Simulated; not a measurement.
Level of theory: DFT PBE, scalar-relativistic, plane waves, PAW. All cells share a 420 eV cutoff and Γ-centred k meshes spaced about 0.3 Å⁻¹ or finer (0.25 for metals, 2π included). No spin polarisation.

These are static total energies at zero pressure.

Two forms of Ga₂SiS were relaxed alike.

A.

Space group P-4m2 (No. 115). a = 4.075 Å, b = 4.075 Å, c = 5.394 Å, α = 90.00°, β = 90.00°, γ = 90.00°
| atom | site | symmetry | x | y | z |
| --- | --- | --- | --- | --- | --- |
| Ga | 2g | 2mm. | 0.0000 | 0.5000 | 0.2305 |
| Si | 1a | -4m2 | 0.0000 | 0.0000 | 0.0000 |
| S | 1c | -4m2 | 0.5000 | 0.5000 | 0.5000 |

B.

Space group P3m1 (No. 156). a = 3.998 Å, b = 3.998 Å, c = 6.957 Å, α = 90.00°, β = 90.00°, γ = 120.00°
```json
{"atom": "Ga", "site": "1c", "symmetry": "3m.", "x": "0.6667", "y": "0.3333", "z": "0.1461"}
{"atom": "Ga", "site": "1a", "symmetry": "3m.", "x": "0.0000", "y": "0.0000", "z": "0.7559"}
{"atom": "Si", "site": "1a", "symmetry": "3m.", "x": "0.0000", "y": "0.0000", "z": "0.1081"}
{"atom": "S", "site": "1b", "symmetry": "3m.", "x": "0.3333", "y": "0.6667", "z": "0.6161"}
```

**Question.** Which would you expect to be lower, and how large is the difference?

**Answer.** A is lower, by 150 meV/atom. A has space group P-4m2 (No. 115), 22.4 Å³/atom and a gap of 0.35 eV on its mesh; B has space group P3m1 (No. 156), 24.1 Å³/atom and no gap. Counting S or Si atoms around Ga (for each partner element, those within 1.25 times its shortest distance or 1.15 times the sum of covalent radii, where it is the nearest in units of that sum or under 1.3; a slash parts the counts of unlike sites), A has Ga 4 and B has Ga 3/4. Both come from trial cells of a structure search.

Weakly bound directions are ill-defined at this level, which has no dispersion term (P3m1), and this can change margins and order among such cells. Kohn–Sham gaps at this level usually fall short of measured ones. The zero gap of P3m1 may come from the functional, which often closes small gaps, or the cell may be a true semimetal. Small gaps are read on the mesh alone, and bands can cross between its points. With atoms moved at random, A came back. B had no clear such test and can be a saddle point.

Wall time of the runs, where recorded: PBE cell relaxation (2 runs, 4 atoms), 93 s to 2.3 min each on one thread; PBE phonon run, 11 min on 3 threads. They ran on Arm Neoverse V2. Launch command of the longest: `dft run input.yaml --threads 3 --pin off --max-ram 7680MiB --backend cpu --events-out ev --progress --plain --runs-dir out`. This isn't a like-for-like benchmark. The hosts were shared, and the program was a development build.
